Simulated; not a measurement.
System: TlAsPd2 (copper gold prototype, strained and with displaced atoms), 4 atoms in the cell.

These are results of PBE, all-electron LAPW, point nucleus, not measurements.

k-mesh 2×2×2 shifted by (0.5, 0.5, 0.5) steps; Fermi–Dirac smearing of 0.15 eV; no spin polarisation; no spin–orbit coupling.

```
CELL_PARAMETERS angstrom
4.41501 0.04904 0.05640
0.04904 4.23658 -0.05821
0.05640 -0.05821 4.45704
ATOMIC_POSITIONS crystal
Tl 0.07633 0.02423 0.47799
Pd 0.09329 0.54361 0.99085
As 0.63940 0.05140 0.01049
Pd 0.57596 0.57967 0.48177
```

**Question.** What pressure does the calculation give?

**Answer.** The pressure is -8.58 GPa, so at these settings the cell is stretched and would shrink.

**Question.** Which atom feels the largest force? Give all forces.

**Answer.** Tl1, 0.393 eV/Å.

```csv
atom,Fx (eV/Å),Fy (eV/Å),Fz (eV/Å)
Tl1,0.283,0.120,0.245
Pd2,-0.033,-0.365,0.021
As3,-0.343,0.054,-0.180
Pd4,0.094,0.192,-0.086
```

The k-mesh is coarse, so these values belong to this mesh and can lie far from the converged ones. The elements were drawn onto a prototype; most such cells aren't known phases. Spin–orbit coupling is left out, which matters for 6p elements such as Tl, Pb and Bi.
